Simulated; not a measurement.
Theory: DFT PBE, scalar-relativistic, plane waves, PAW. Settings: cutoff 420 eV, Γ-centred meshes spaced at most about 0.3 Å⁻¹, and about 0.25 Å⁻¹ or finer for metals (2π included), Gaussian smearing. No spin polarisation.

Temperature and zero-point effects are left out.

Task: Order these relaxed structures of LiSi2 by energy, lowest first, with the energy over the lowest of them.
A.

Space group Fd-3m:1 (No. 227). a = 7.159 Å, b = 7.159 Å, c = 7.159 Å, α = 90.00°, β = 90.00°, γ = 90.00°
```csv
atom,site,symmetry,x,y,z
Li,8b,-43m,0.2500,0.7500,0.2500
Si,16c,.-3m,0.6250,0.8750,0.3750
```

B.

Space group P3_221 (No. 154). a = 5.503 Å, b = 5.503 Å, c = 5.489 Å, α = 90.00°, β = 90.00°, γ = 120.00°
```csv
atom,site,symmetry,x,y,z
Li,3a,.2.,0.2079,0.0000,0.6667
Si,6c,1,0.4716,0.2330,0.0883
```

C.

Space group P6_3/mmc (No. 194). a = 4.281 Å, b = 4.281 Å, c = 5.646 Å, α = 90.00°, β = 90.00°, γ = 120.00°
| atom | site | symmetry | x | y | z |
| --- | --- | --- | --- | --- | --- |
| Li | 2b | -6m2 | 0.0000 | 0.0000 | 0.2500 |
| Si | 4f | 3m. | 0.6667 | 0.3333 | 0.0341 |

D.

Space group Cmcm (No. 63). a = 3.804 Å, b = 8.116 Å, c = 5.943 Å, α = 90.00°, β = 90.00°, γ = 90.00°
```tsv
atom	site	symmetry	x	y	z
Li	4c	m2m	0.0000	0.0417	0.7500
Si	8f	m..	0.0000	0.3411	0.5447
```

Result: D (0 meV/atom), C (14 meV/atom), A (64 meV/atom), B (100 meV/atom). Forms: D Cmcm; C P6_3/mmc; A cubic Laves (C15) type, Fd-3m; B P3_221. Counting Si atoms around Li (those within 1.25 times the shortest such distance or 1.15 times the sum of covalent radii; a plus sign parts nearer from farther groups; the shortest distance is added where it is long for a bond): D has Li 10; C has Li 12; A has Li 12 from 3.0 Å; B has Li 6+4. D holds Si–Si nets (shortest 2.44 Å); C holds Si–Si bonds in all directions (shortest 2.44 Å); A holds Si–Si bonds in all directions (shortest 2.53 Å); B holds Si–Si bonds in all directions (shortest 2.38 Å). Origin: A, B and C, invented; D, invented, then shaken at random and relaxed again. Shaken at random and relaxed again, A came back. Shaken at random and relaxed again, C falls into D, 14 meV/atom lower, so it is a saddle point or a shallow minimum. Shaken at random and relaxed again, D came back.

For metals, differences of a few meV/atom aren't resolved. Cells without such a test can be saddle points. Some types were kept out of the candidates beforehand, so the set may lack a known form.
